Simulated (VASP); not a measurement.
CdTe (distorted rocksalt): a LDA single-point calculation in VASP

INCAR

```
LCHARG = .FALSE.
LWAVE = .FALSE.
ISIF = 2
SIGMA = 0.02
PREC = Accurate
IBRION = -1
GGA = CA
NBANDS = 16
LASPH = .TRUE.
NELM = 120
EDIFF = 1E-7
LREAL = .FALSE.
ISMEAR = -1
NSW = 0
ENCUT = 520
```

KPOINTS

```
KPOINTS created by Atomic Simulation Environment
0
Gamma
6 6 6
0 0 0
```

POSCAR

```
Cd Te
 1.0000000000000000
     0.0063000000000000    2.9834000000000001    2.8965999999999998
     3.1135000000000002    0.0069000000000000    2.8959999999999999
     3.0819999999999999    2.9512999999999998    0.0384000000000000
 Cd  Te
   1   1
Cartesian
  6.1510391899999997  2.9814082199999996  2.9644875399999999
  3.1151156300000000  3.0115054200000002  2.9391586000000003
```

VASP ran with the recommended LDA PAW datasets (18 valence electrons in the cell).

Command

```
mpirun -np 1 vasp_std
```

From OUTCAR

```
k-points           NKPTS =    112   k-points in BZ     NKDIM =    112   number of bands    NBANDS=     16

   NELECT =      18.0000    total number of electrons

   dimension x,y,z NGX =    32 NGY =   32 NGZ =   32
   dimension x,y,z NGXF=    64 NGYF=   64 NGZF=   64

  energy-cutoff  :      520.00
  volume of cell :       52.77
      direct lattice vectors                 reciprocal lattice vectors
     0.006300000  2.983400000  2.896600000    -0.161953334  0.166865234  0.173719039
     3.113500000  0.006900000  2.896000000     0.159821038 -0.169161230  0.173882738
     3.082000000  2.951300000  0.038400000     0.163341176  0.170549071 -0.176015034

 k-points in reciprocal lattice and weights: KPOINTS created by Atomic Simulation Env
   0.00000000  0.00000000  0.00000000       0.005
   0.16666667  0.00000000  0.00000000       0.009
   0.33333333  0.00000000  0.00000000       0.009
   0.50000000 -0.00000000  0.00000000       0.005
   0.00000000  0.16666667  0.00000000       0.009
   0.16666667  0.16666667  0.00000000       0.009
   0.33333333  0.16666667  0.00000000       0.009
   0.50000000  0.16666667  0.00000000       0.009
   ...

 E-fermi :   4.5925

 k-point     1 :       0.0000    0.0000    0.0000
  band No.  band energies     occupation
      1      -7.6037      2.00000
      2      -3.9426      2.00000
      3      -3.9174      2.00000
      4      -3.8731      2.00000
      5      -3.8586      2.00000
      6      -3.8164      2.00000
      7       3.7277      2.00000
      8       4.0015      2.00000
      9       4.2863      2.00000
     10       5.1177      0.00000
     11      11.4434      0.00000
     12      11.4907      0.00000
     13      11.6969      0.00000
     14      11.9435      0.00000
     15      12.5056      0.00000
     16      12.7795      0.00000

 k-point     2 :       0.1667    0.0000    0.0000
  band No.  band energies     occupation
      1      -7.3576      2.00000
      2      -3.9981      2.00000
      3      -3.9327      2.00000
      4      -3.8925      2.00000
      5      -3.8431      2.00000
      6      -3.8058      2.00000
      7       1.8807      2.00000
      8       4.0637      2.00000
      9       4.2263      2.00000
     10       6.8584      0.00000
     11       9.8083      0.00000
     12      10.6115      0.00000
     13      11.1882      0.00000
     14      12.1070      0.00000
     15      12.5013      0.00000
     16      12.6865      0.00000

 k-point     3 :       0.3333    0.0000    0.0000
  band No.  band energies     occupation
      1      -6.7429      2.00000
      2      -4.1139      2.00000
      3      -4.0189      2.00000
      4      -3.9308      2.00000
      5      -3.7900      2.00000
      6      -3.7689      2.00000
      7      -0.1910      2.00000
      8       4.2881      2.00000
      9       4.5043      1.97592
     10       7.3574      0.00000
     11       8.7155      0.00000
     12       9.3827      0.00000
     13      10.0175      0.00000
     14      12.9896      0.00000
     15      13.9287      0.00000
     16      14.1855      0.00000

 k-point     4 :       0.5000   -0.0000    0.0000
  band No.  band energies     occupation
      1      -6.3230      2.00000
      2      -4.1788      2.00000
      3      -4.0717      2.00000
      4      -3.9788      2.00000
      5      -3.7610      2.00000
      6      -3.7472      2.00000
      7      -1.0707      2.00000
      8       4.3609      1.99998
      9       4.7628      0.00040
     10       7.0968      0.00000
     11       8.3106      0.00000
     12       8.7661      0.00000
     13       9.7267      0.00000
     14      14.9114      0.00000
     15      15.4840      0.00000
     16      16.0891      0.00000

 k-point     5 :       0.0000    0.1667    0.0000
  band No.  band energies     occupation
      1      -7.3565      2.00000
      2      -4.0016      2.00000
      3      -3.9260      2.00000
      4      -3.8952      2.00000
      5      -3.8421      2.00000
      6      -3.8076      2.00000
      7       1.9004      2.00000
      8       3.9959      2.00000
      9       4.2718      2.00000
     10       6.8497      0.00000
     11       9.8957      0.00000
     12      10.5500      0.00000
     13      11.1654      0.00000
     14      12.1299      0.00000
     15      12.4614      0.00000
     16      12.6728      0.00000

 k-point     6 :       0.1667    0.1667    0.0000
  band No.  band energies     occupation
      1      -7.2398      2.00000
      2      -4.0879      2.00000
      3      -3.8848      2.00000
      4      -3.8622      2.00000
      5      -3.8422      2.00000
      6      -3.8349      2.00000
      7       2.0082      2.00000
      8       3.3964      2.00000
      9       3.7636      2.00000
     10       7.7531      0.00000
     11       9.6455      0.00000
     12      10.1440      0.00000
     13      10.9070      0.00000
     14      11.6281      0.00000
     15      14.0727      0.00000
     16      14.2742      0.00000

 k-point     7 :       0.3333    0.1667    0.0000
  band No.  band energies     occupation
      1      -6.7848      2.00000
      2      -4.1108      2.00000
      3      -3.9254      2.00000
      4      -3.8787      2.00000
      5      -3.8112      2.00000
      6      -3.7766      2.00000
      7       0.4650      2.00000
      8       3.3576      2.00000
      9       3.6018      2.00000
     10       6.9392      0.00000
     11       9.2564      0.00000
     12      10.3797      0.00000
     13      10.6655      0.00000
     14      12.0818      0.00000
     15      14.8971      0.00000
     16      15.1720      0.00000

 k-point     8 :       0.5000    0.1667    0.0000
  band No.  band energies     occupation
      1      -6.4036      2.00000
      2      -4.0101      2.00000
      3      -3.9636      2.00000
      4      -3.9026      2.00000
      5      -3.7524      2.00000
      6      -3.7342      2.00000
      7      -0.7471      2.00000
      8       3.2380      2.00000
      9       3.6235      2.00000
     10       6.4837      0.00000
     11       8.7943      0.00000
     12       9.8048      0.00000
     13      11.9104      0.00000
     14      12.6596      0.00000
     15      16.0151      0.00000
     16      16.2351      0.00000

 k-point     9 :      -0.3333    0.1667   -0.0000
  band No.  band energies     occupation
      1      -6.5734      2.00000
      2      -4.0440      2.00000
      3      -3.9371      2.00000
      4      -3.8959      2.00000
      5      -3.7822      2.00000
      6      -3.6968      2.00000
      7      -0.3065      2.00000
      8       2.6230      2.00000
      9       4.2026      2.00000
     10       7.1082      0.00000
     11       8.6480      0.00000
     12       9.2820      0.00000
     13      11.7878      0.00000
     14      13.6430      0.00000
     15      14.1953      0.00000
     16      15.4185      0.00000

 k-point    10 :      -0.1667    0.1667   -0.0000
  band No.  band energies     occupation
      1      -7.0622      2.00000
      2      -4.0180      2.00000
      3      -3.9245      2.00000
      4      -3.9070      2.00000
      5      -3.8325      2.00000
      6      -3.7554      2.00000
      7       1.1757      2.00000
      8       2.7079      2.00000
      9       4.5708      1.49559
     10       8.1826      0.00000
     11       8.4621      0.00000
     12       9.3413      0.00000
     13      10.6182      0.00000
     14      12.3103      0.00000
     15      14.3645      0.00000
     16      14.7812      0.00000

 k-point    11 :       0.0000    0.3333    0.0000
  band No.  band energies     occupation
      1      -6.7387      2.00000
      2      -4.1213      2.00000
      3      -4.0134      2.00000
      4      -3.9292      2.00000
      5      -3.7876      2.00000
      6      -3.7720      2.00000
      7      -0.1831      2.00000
      8       4.3437      1.99999
      9       4.4458      1.99870
     10       7.3749      0.00000
     11       8.7635      0.00000
     12       9.2890      0.00000
     13      10.0041      0.00000
     14      12.9475      0.00000
     15      13.8254      0.00000
     16      14.3162      0.00000

 k-point    12 :       0.1667    0.3333    0.0000
  band No.  band energies     occupation
      1      -6.7821      2.00000
      2      -4.1125      2.00000
      3      -3.9250      2.00000
      4      -3.8775      2.00000
      5      -3.8072      2.00000
      6      -3.7810      2.00000
      7       0.4736      2.00000
      8       3.3236      2.00000
      9       3.6334      2.00000
     10       6.9302      0.00000
     11       9.2972      0.00000
     12      10.3532      0.00000
     13      10.6494      0.00000
     14      12.0544      0.00000
     15      14.8301      0.00000
     16      15.2665      0.00000

 ...

  Total       -0.4948188      0.0656502      0.5878235      0.0403661     -0.0486957     -0.0658604
  in kB      -15.0227063      1.9931402     17.8463322      1.2255163     -1.4784034     -1.9995241
  external PRESSURE =       1.6055887 kB  Pullay stress =       0.0000000 kB

 POSITION                                       TOTAL-FORCE (eV/Angst)
 -----------------------------------------------------------------------------------
      6.15104      2.98141      2.96449        -0.001634      0.035361     -0.024520
      3.11512      3.01151      2.93916         0.001634     -0.035361      0.024520
 -----------------------------------------------------------------------------------
    total drift:                               -0.000112      0.000269      0.000001

  FREE ENERGIE OF THE ION-ELECTRON SYSTEM (eV)
  ---------------------------------------------------
  free  energy   TOTEN  =        -5.7733016803 eV

  energy  without entropy=       -5.7715641127  energy(sigma->0) =       -5.77243290
```

The gap between bands v and c on the k mesh is -1.84 eV (bands overlap: a metal). The least direct gap on the k mesh is 0.52 eV. The pressure is 0.2 GPa and the largest force is 0.04 eV/Å.

Band v is the last that the valence electrons fill when counted band by band, and c is the next.

The run took about 77 s on one core of a shared host (Intel Xeon Platinum 8488C) and held 0.22 GiB at most.
